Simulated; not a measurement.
A relaxed cell of Cd₃TeS₂ is given with its symmetry left out. The cell was found from a structure generator's guess, not taken from experiment.

Method: DFT PBE, scalar-relativistic, plane waves, PAW. Cutoff 420 eV, Γ-centred mesh, Gaussian smearing, no spin polarisation.

```xyz
6
Lattice="7.0141 0.0000 0.0000 -3.5070 6.0744 0.0000 0.0000 0.0000 3.5484" Properties=species:S:1:pos:R:3 pbc="T T T"
Cd    3.5070    0.0000    0.0000
Cd   -1.7535    3.0372    0.0000
Cd    1.7535    3.0372    0.0000
Te    0.0000    0.0000    1.7742
S     0.0000    4.0496    1.7742
S     3.5070    2.0248    1.7742
```

Energies over the elements count from the elements' standard structures at the same level, with no fitted energy shifts.

Problem. What space group does it have?

Solution. P6/mmm (No. 191). Conventional cell: a = 7.014 Å, c = 3.548 Å. Cd is surrounded by 4 S at 2.69 Å, 6 Cd at 3.51–3.55 Å and 4 Te at 3.93 Å; Te is surrounded by 2 Te at 3.55 Å, 12 Cd at 3.93 Å and 6 S at 4.05 Å; around S lie 6 Cd at 2.69 Å, 2 S at 3.55 Å, 3 S at 4.05 Å and 3 Te at 4.05 Å.

Problem. What is its formation energy per atom?

Solution. −0.10 eV/atom.

Problem. Is it a metal?

Solution. Yes, bands cross the Fermi level on the 6×6×10 mesh.

The last run used a 6×6×10 mesh (in the run's order of axes) for its 6-atom cell and Gaussian smearing of 0.10 eV. Spin–orbit coupling, which can matter for Te, is left out. The reference forms of S and Te are held partly by dispersion forces, which this level lacks. Symmetry constrained the relaxation, so the result can be a saddle point. Another cell of Cd3TeS2 relaxed alike, in P-3m1, lies 0.31 eV/atom lower, so this cell isn't the stable form at this level.

Wall-clock times with 6 atoms in the input, where recorded: PBE single point, 9.9 s; PBE cell relaxation (4 runs), 97 s to 7.4 min each. They ran on one thread of AMD EPYC (Zen 3). Launch command: `dft run input.yaml --threads 1 --pin off --max-ram 2560MiB --backend cpu --events-out ev --progress --plain --runs-dir out`. The times give a sense of scale, and aren't a controlled comparison. The hosts were shared, and the program was a development build.
